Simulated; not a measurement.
Notes on SbTeOs

```
CELL_PARAMETERS angstrom
6.50333 0.00000 0.00000
0.00000 6.50333 0.00000
0.00000 0.00000 6.50333
ATOMIC_POSITIONS crystal
Os 0.99802 0.99802 0.99802
Os 0.50198 0.00198 0.49802
Os 0.49802 0.50198 0.00198
Os 0.00198 0.49802 0.50198
Sb 0.62709 0.62709 0.62709
Sb 0.87291 0.37291 0.12709
Sb 0.12709 0.87291 0.37291
Sb 0.37291 0.12709 0.87291
Te 0.37278 0.37278 0.37278
Te 0.12722 0.62722 0.87278
Te 0.87278 0.12722 0.62722
Te 0.62722 0.87278 0.12722
```

Method: PBE, no spin polarisation; PAW, plane waves to 420 eV, 5×5×5 Γ-centred mesh, fermi-dirac occupations (width 0.1 eV), atoms fixed.

(1) Which atom feels the largest force, and which way?

(2) What is the formation energy?

(3) Describe some of the short contacts.

(4) Is there a gap?

(5) What does the stress say?

Origin: a known structure type with other elements, at an estimated volume, so it need not be a known compound. Caveats: many states at the Fermi level without spin polarisation, so a magnetic state may lie lower.

Answers

(1) The largest is on Sb7 (and as large on other atoms): 0.46 eV/Å, components (0.27, -0.27, -0.27). It makes 80° with the line to a nearest neighbour, Os2 at 2.70 Å.

(2) 0.15 eV an atom against the elements' usual phases (free molecules for gases, crystals otherwise, with no correction for O₂ or N₂), so at this geometry it isn't bound against them. Relaxing would lower it.

(3) Os–Te at 2.68 Å: least valence density 0.48 e/Å³ and ELF 0.40 there. Os–Sb at 2.70 Å: least valence density 0.46 e/Å³ and ELF 0.51 there. Sb–Te at 2.86 Å: least valence density 0.38 e/Å³ and ELF 0.65 there. Both are smooth PAW fields, read partly inside the augmentation spheres.

(4) It is a metal, with about 15 states/eV a cell as the mean within 0.25 eV of the Fermi level, mostly Os d (53 %), Sb p (21 %) and Te p (19 %).

(5) The pressure is -0.1 GPa (compression positive), so with the atoms held at these fractions the cell is close to zero pressure.

Run time: the run behind this (12 atoms in its input) took 4.1 min of wall time on one thread (processor not recorded). The program was a development build.
